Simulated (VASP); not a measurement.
Set up this calculation in VASP 6.6.1, as the native input.

```yaml
Task: single point
Functional: PBE
Potentials_or_basis: VASP PAW PBE potentials, release 64 (Ca_sv, F)
Cutoff: 520 eV
k_mesh: 3 × 3 × 4
Occupations: methfessel-paxton, width 0.15 eV
Spin: no spin polarisation
Dipole_correction: no
Further_INCAR_settings: ALGO = Fast; EDIFF = 1e-06; NBANDS = 33
```

The structure of CaF2 lies in POSCAR:

```
CaF2
1.0
    4.6294810000      1.0040330000     -0.4177960000
   -0.2885600000      5.3003580000     -0.5060750000
   -0.3193210000      0.3492020000      3.5129430000
Ca F
2 4
Direct
    0.0545922888      0.5483953290      0.7488358354
    0.5041881789      1.0026474092      0.8358005217
    0.7263496876      0.4448776096      0.1511713769
    0.8247383127      0.8659577013      0.3601316366
    0.3744204153      0.6974719979      0.2621928375
    0.1348180595      0.2048274050     -0.0428701875
```

The cell was built by a generator and needn't be a form met in nature.

The input as run:

INCAR

```
PREC = Accurate
ENCUT = 520
EDIFF = 1E-6
ISMEAR = 1
SIGMA = 0.15
LREAL = F
LASPH = T
NELM = 100
ALGO = Fast
ISIF = 2
LWAVE = F
LCHARG = T
GGA = PE
LELF = T
LVHAR = T
NBANDS = 33
```

KPOINTS

```
regular mesh
0
Gamma
  3 3 4
```

Potentials or basis: VASP PAW PBE potentials, release 64 (Ca_sv, F).

Run with:

```bash
$ cat potpaw_PBE.64/Ca_sv/POTCAR potpaw_PBE.64/F/POTCAR > POTCAR
$ mpirun -np 1 vasp_std > vasp.out
```

Results of the run:

```json
{
  "Pressure": "8.4 GPa",
  "Largest force": "3.581 eV/Å",
  "Band gap on the k mesh": "3.25 eV, direct"
}
```

Caveat: the k mesh is coarse (spacing up to 0.45 Å⁻¹), so the values aren't converged.

Run time: 55 s on 1 thread of Intel(R) Xeon(R) Platinum 8488C (Sapphire Rapids), on a shared host, peak memory 0.2 GiB.
